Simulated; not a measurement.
# SrAl4 (Strontium Aluminide): the cost of one run

All numbers are computed with the Python package of the program. Level of theory: DFT PBEsol, plane waves, PAW.

The COD entry's cell or inner coordinates are ideal or old and differ from later refinements, so a difference from it is no clean test against experiment.

### 1 The structure

It takes space group I4/mmm (No. 139, tetragonal). Conventional cell: a = 4.442 Å, b = 4.442 Å, c = 11.084 Å, α = 90.00°, β = 90.00°, γ = 90.00°. Sr (site symmetry 4/mmm) has 16 Al at 3.35 to 3.55 Å as nearest neighbours. Al (site symmetry -4m2) is surrounded by 8 Al at 2.75 to 3.14 Å. Al (site symmetry 4mm) has 1 Al at 2.31 Å as nearest neighbours.

The script holds or builds the structure itself.

### 2 The script

eos_sral4.py reads:

```python
# -*- coding: utf-8 -*-
'''Equation of state of SrAl4.'''

import dft as az
import numpy as np
from pymatgen.analysis.eos import EOS

vectors0 = np.array([
    [-2.2212, 2.2212, 5.5418],
    [2.2212, -2.2212, 5.5418],
    [2.2212, 2.2212, -5.5418],
])
sites = [
    ('Sr', (0.0, 0.0, 0.0)),
    ('Al', (0.75, 0.25, 0.5)),
    ('Al', (0.25, 0.75, 0.5)),
    ('Al', (0.395718, 0.395718, 0.0)),
    ('Al', (0.604282, 0.604282, 0.0)),
]


def make_crystal(cell):
    crystal = az.Crystal(lattice=az.Lattice.of(cell))
    for symbol, position in sites:
        crystal = crystal.atom(symbol, position)
    return crystal

# scale the volume, keep shape and fractions
volumes, energies, pressures = [], [], []
for scale in np.linspace(0.95, 1.07, 5):
    cell = vectors0 * scale ** (1 / 3)
    model = make_crystal(cell).calculation()
    model = model.scf(tolerance=1e-08).occupations(az.OccupationsMethod.FERMI_DIRAC, width=0.1)
    model = model.functional('pbesol')
    model = model.basis(500)
    model = model.kpoints(9, 9, 9)
    model = model.stress()
    r = model.run().report
    volumes.append(abs(np.linalg.det(cell)) / len(sites))
    energies.append(r['free_energy_ev'] / len(sites))
    pressures.append(np.trace(r['stress_gpa']) / 3)
    print(f'V = {volumes[-1]:8.4f} A^3/atom  F = {energies[-1]:.5f} eV/atom  P = {pressures[-1]:8.3f} GPa')

for form in ['murnaghan']:
    fit = EOS(eos_name=form).fit(volumes, energies)
    print(f'{form:18s} V0 {fit.v0:8.4f} A^3/atom  B0 {fit.b0_GPa:7.1f} GPa  B1 {fit.b1:5.2f}')
```

### 3 Running it

Started as:

```console
$ python eos_sral4.py
```

Q: Estimate wall time and peak memory on 1 thread of Arm Neoverse V2, shared host.

About 46 s, with a peak of 0.59 GiB.
